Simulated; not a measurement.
All-electron DFT: HO2

Cell: HO2 placed on the sites of the fluorite structure (a generated, not necessarily known, phase), then sheared and rattled.

PBE, full-potential LAPW, scalar-relativistic, point nuclei. Sampling: 2×2×2 (shift 0.5, 0.5, 0.5 mesh steps) mesh with 0.15 eV Fermi–Dirac smearing (a coarse mesh, not converged over the zone). For a metal, stress, forces and moments on so few k-points can be far from the converged ones. On this fcc-type cell the shift lowers the mesh's symmetry. Spin-restricted. The cell's electron count is odd, so a run with spin could end lower. Atoms are numbered as listed.

```
H O
1.0
    -2.12067    0.11051    2.14375
    -0.08509    2.16511    2.16916
    -2.17804    2.19705    0.05315
H O
1 2
Direct
  0.44592 0.01496 0.19136
  0.55090 0.10357 0.38224
  0.05819 0.68592 0.76555
```

Forces in eV/Å:
```
H1   -0.233 -0.471  0.336
O2    0.215  0.512  0.443
O3    0.018 -0.041 -0.778
```

Stress xx yy zz yz xz xy in GPa, positive in compression: 28.26 52.91 38.17 -10.70 10.78 10.08.

```yaml
Pressure: 39.78 GPa
Largest_force: 0.780 eV/Å
```

Task: Switch to PBE (spin-polarised), all else held. Collinear spin, started from moments of 0, 2, 2 μB in the order of the atoms; one start, so the state needn't be the lowest.

Result: Against PBE without spin, the pressure rises by 6.77 GPa to 46.55 GPa, and the forces move by 0.965 eV/Å (r.m.s. over the atoms). The free energy falls by 114.7 meV an atom. The total moment is 2.84 μB and the absolute moment is 2.84 μB.

```
atom  Fx (eV/Å)  Fy (eV/Å)  Fz (eV/Å)
  H1      0.276     -0.407      0.328
  O2      0.850      0.458      1.085
  O3     -1.126     -0.051     -1.412
```
